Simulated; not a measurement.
Method: DFT PBE, scalar-relativistic, plane waves, PAW. All cells share a 420 eV cutoff and Γ-centred k meshes spaced at most about 0.3 Å⁻¹ (2π included). No spin polarisation.

These are static total energies at zero pressure.

Two relaxed structures of TlCl:

A.

Space group Cmcm (No. 63). a = 4.220 Å, b = 15.739 Å, c = 7.822 Å, α = 90.00°, β = 90.00°, γ = 90.00°
| atom | site | symmetry | x | y | z |
| --- | --- | --- | --- | --- | --- |
| Tl | 8f | m.. | 0.0000 | 0.8796 | 0.4921 |
| Cl | 4c | m2m | 0.0000 | 0.5371 | 0.2500 |
| Cl | 4c | m2m | 0.0000 | 0.7322 | 0.7500 |

B.

Space group P6_3/mmc (No. 194). a = 5.485 Å, b = 5.485 Å, c = 6.507 Å, α = 90.00°, β = 90.00°, γ = 120.00°
```tsv
atom	site	symmetry	x	y	z
Tl	2d	-6m2	0.6667	0.3333	0.2500
Cl	2c	-6m2	0.3333	0.6667	0.2500
```

**Question.** Which form is favoured at zero pressure, and by what margin per atom?

**Answer.** B is lower, by 5 meV/atom. A has space group Cmcm (No. 63), 32.5 Å³/atom and a gap of 2.33 eV on its mesh; B has space group P6_3/mmc (No. 194), 42.4 Å³/atom and a gap of 3.37 eV. Counting Cl atoms around Tl (those within 1.25 times the shortest such distance or 1.15 times the sum of covalent radii; a plus sign parts nearer from farther groups; the shortest distance is added where it is long for a bond), A has Tl 5+2 from 3.1 Å and B has Tl 5 from 3.2 Å. In A, Tl is surrounded by 5 Cl at 3.07–3.34 Å and 2 Cl at 3.77 Å; Cl on its first site is surrounded by 4 Tl at 3.20 Å; Cl on its second site is surrounded by 2 Tl at 3.07 Å and 4 Tl at 3.34 Å. In B, around Tl lie 5 Cl at 3.17–3.25 Å; Cl has 5 Tl at 3.17–3.25 Å. Both come from invented guesses. The lowest form computed isn't among them: it has the rock salt type, space group Fm-3m (No. 225), 34.8 Å³/atom, is reached from a Materials Project cell and lies 29 meV/atom below the best shown.

No dispersion correction is applied, so the spacing and binding between layers, chains or molecules are poorly described (Cmcm), and this can change margins and order among such cells. Spin–orbit coupling, which can matter for Tl, is left out. Kohn–Sham gaps at this level usually fall short of measured ones. The missing spin–orbit coupling can work the other way here. Cells relaxed within their symmetry can be saddle points. Some structure types and database cells were kept out of the candidates from the start, so a known form may be missing.
